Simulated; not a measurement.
An input:

```yaml
crystal:
  lattice:
    - [0.0, 1.8908407701, 1.8908407701]
    - [1.8908407701, 0.0, 1.8908407701]
    - [1.8908407701, 1.8908407701, 0.0]
  atoms:
    - { symbol: Rh, position: [0.0, 0.0, 0.0] }
hamiltonian:
  xc: pbesol
  pseudopotentials:
    kind: paw
    paw:
      Rh: "pseudopotentials/Rh.paw"
basis:
  ecutwfc: 420
  fft_grid_basis: typed
kpoints:
  mp_grid: { grid: [23, 23, 23], shift: [0, 0, 0] }
magnetization:
  spin_polarized: false
scf:
  occupations: { method: fermi_dirac, width: 0.1 }
```

and its output:

```
Warning: the record states the generating functional pbe (its physics header spells it `PBE`), which answers neither for hamiltonian.xc's functional nor for the pbesol family's — results may be inconsistent (PPs are generated against a specific XC)
Engine: dft, aarch64-unknown-linux-gnu
Pseudopotentials: kind: paw
Pseudopotential: Rh, paw, valence charge 17, recommended cutoff 420 eV (normal) 
Functional definition: PBEsol
  exchange = pbesol_x
  correlation = pbesol_c
Crystal: 1 atoms, lattice volume = 13.521 Å³
Basis set: ecut = 420 eV, 259 PW (Γ)
Bands: 13, of which v1, the nominal top of the filled ones, is band 9 counted from 1 (8 counted from 0)
Symmetry: 48 space group operations
Space group: Fm-3m (ITA 225), of the structure as read, at distance tolerance 2.4e-5 Å
k-points: 364 of 12167
Non-local potential: Rh, projectors of the file, l = 0: 3, l = 1: 2, l = 2: 2, l = 3: 1
PAW form: soft (Blöchl's): semilocal exchange-correlation on the pseudo side does not see the compensation charge
PAW frozen core: Rh, regenerated for the run's functional, and the local potential with it (the file was generated under x = pbe(κ = 0.804, μ = 0.2195149727645171), c = pbe(β = 0.06672455060314922))
PAW one-centre angular grid: Rh, 590 points (default); XC on 64 Gauss nodes
Initial density: superposition of atomic densities (neutral atoms: chi_scale 0, normalization atom), corrected by the library's trained network
Initial wavefunctions: pseudopotential atomic-orbital guess
Functional: x = pbesol(κ = 0.804, μ = 0.12345679012345678), c = pbesol(β = 0.046)
SCF iter   1: F=—  HF=-6338.769601 eV  |F-HF|=—  |Δ(HF+E_count)|=         —  Δρ=9.49e-3  dr2=9.69e-3  ethr=1.77e-3  ⟨swp⟩=4.9  Hψ=26003  notcnv=0
SCF iter   2: F=—  HF=-6338.766906 eV  |F-HF|=—  |Δ(HF+E_count)|=   2.70e-3  Δρ=3.69e-3  dr2=1.03e-3  ethr=5.70e-5  ⟨swp⟩=2.7  Hψ=10312  notcnv=0
SCF iter   3: F=—  HF=-6338.766610 eV  |F-HF|=—  |Δ(HF+E_count)|=   2.96e-4  Δρ=1.43e-3  dr2=4.97e-5  ethr=6.08e-6  ⟨swp⟩=2.5  Hψ=7046  notcnv=0
SCF iter   4: F=—  HF=-6338.766602 eV  |F-HF|=—  |Δ(HF+E_count)|=   7.90e-6  Δρ=9.46e-5  dr2=4.53e-7  ethr=2.92e-7  ⟨swp⟩=2.1  Hψ=7884  notcnv=0
iter 5 did not close the SCF: its close was put off for the readings that it lacked (scf_convergence_deferred on its scf_iter line)
SCF iter   5: F=-6338.766602 eV  HF=-6338.766602 eV  |F-HF|=3.24e-9  |Δ(HF+E_count)|=   8.03e-8  Δρ=2.22e-5  dr2=1.48e-8  ethr=2.66e-9  ⟨swp⟩=2.2  Hψ=7510  notcnv=0
SCF iter   6: F=-6338.766602 eV  HF=-6338.766602 eV  |F-HF|=2.71e-10  |Δ(HF+E_count)|=  7.55e-11  Δρ=4.93e-6  dr2=7.11e-10  ethr=8.69e-11  ⟨swp⟩=1.0  Hψ=12143  notcnv=0
SCF 1 converged in 6 iterations: F = -6338.766602 eV  dr2 = 7.11e-10
SCF converged after 6 iterations
Free energy (F): -6338.766602 eV
Harris-Foulkes:  -6338.766602 eV  (|F-HF|=2.71e-10)
Internal energy: -6338.723755 eV  (E = F + TS)
E sigma→0 (E₀):  -6338.745178 eV
Entropy (-TS):   -0.042848 eV (-42.848 meV/atom)
Fermi energy:    22.721863 eV
--- Per-component energies (eV) ---
  E_band       = -80.358569
  E_kinetic    = 573.699987
  E_local      = -1542.875051  (includes V_loc(G=0)·N_el)
  E_nonlocal   = 356.298404
  E_hartree    = 541.188302
  E_xc         = -220.830019
  E_vxc        = -278.256933  (∫ρ·V_xc dr)
  E_paw        = -3523.809325  (= ΣΔE_a)
  E_vpaw       = -271.603131  (= ΣTr[D̂ρ^β])
  E_aug_tail   = 0.000803  (compensation charges beyond the density's cutoff)
  E_ewald      = -2522.673056
  E_core_change = 0.276200  (= ΣΔE_core)
  E_smearing   = -0.042848  (= −TS)
  E_closure    = 0.000000  (closes the sum)
  Σ components = -6338.766602   (vs F -6338.766602, Δ=0.00e0)
```

Timing: a run of the calculation behind this took 1.6 s on 4 threads (processor not recorded). The program was a development build.
